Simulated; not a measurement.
# Mg₂O under compression: one row to predict

The cell was found from a proposed guess, not taken from experiment.

Computed with an electronic-structure code, DFT PBE, scalar-relativistic, plane waves, PAW. Settings of the last relaxation (6-atom cell): 420 eV, 12×12×4 k points, Gaussian smearing of 0.10 eV, no spin polarisation.

```
Mg O
1.0
     3.07735    0.00000    0.00000
    -1.53868    2.66507    0.00000
     0.00000    0.00000   10.10258
Mg O
4 2
Direct
  0.00000 0.00000 0.00000
  0.33333 0.66667 0.75590
  0.66667 0.33333 0.24410
  0.00000 0.00000 0.50000
  0.33333 0.66667 0.12050
  0.66667 0.33333 0.87950
```

The cell was set to several volumes, with shape and atoms relaxed at each where symmetry leaves them free. Pressure is positive in compression, and energies count from the lowest row. No row has a gap on its mesh.

```
row  V (Å³/atom)  P (GPa)  ΔE (meV/atom)
  1       12.152    12.43           56.7
  2       12.566        ?              ?
  3       12.981     5.12           12.2
  4       13.395     2.28            2.9
  5       13.809     0.01            0.0
  6       14.223    -2.06            2.6
  7       14.638    -3.81           10.3
  8       15.190    -5.68           26.8
```

Task: Find B = −V·ΔP/ΔV from rows 4 and 6 and from rows 1 and 3, and from the two its slope B′ and its value B0 at zero pressure.

Result: Rows 4 and 6 give −(13.395 + 14.223)/2 × (-2.06 − (2.28))/(14.223 − 13.395) = 72.4 GPa at a mean pressure of 0.11 GPa. Rows 1 and 3 give −(12.152 + 12.981)/2 × (5.12 − (12.43))/(12.981 − 12.152) = 110.8 GPa at a mean pressure of 8.78 GPa. So B′ = (110.8 − 72.4)/(8.78 − (0.11)) = 4.43 and B0 = 72.4 − 4.43 × (0.11) = 71.9 GPa. A third-order Birch–Murnaghan fit to all the energies gives B0 = 73.2 GPa and B′ = 4.6.

Task: Estimate the pressure and energy of row 2.

Result: From row 5, V0 = 13.809 × (1 + (0.01)/71.9) = 13.811 Å³/atom. Murnaghan's form P = (B0/B′)·[(V0/V)^B′ − 1] gives (71.9/4.43) × [(13.811/12.566)^4.43 − 1] = 8.43 GPa; the computed pressure is 8.52 GPa, so the estimate is off by -0.09 GPa. The work of compression from row 3, with the mean of the two pressures, gives ΔE = 12.2 + (8.43 + 5.12)/2 × (12.981 − 12.566)/160.2 × 1000 = 29.8 meV/atom (1 eV/Å³ = 160.2 GPa); the computed value is 29.7 meV/atom.

All volumes keep the k mesh of the relaxed cell. A later test with randomly moved atoms came back to the same energy, though modes that don't fit the test's cell weren't probed.

Wall-clock times with 6 atoms in the input, where recorded: PBE cell relaxation (2 runs), 25 to 88 s each; PBE fixed-volume relaxation (7 runs), 42 to 63 s each. They ran on one thread of Intel Xeon at 2.5 GHz (Skylake/Cascade Lake). Launch command: `dft run input.yaml --threads 1 --pin off --max-ram 2560MiB --backend cpu --events-out ev --progress --plain --runs-dir out`. The times give a sense of scale, and aren't a controlled comparison. The hosts were shared, and the program was a development build.
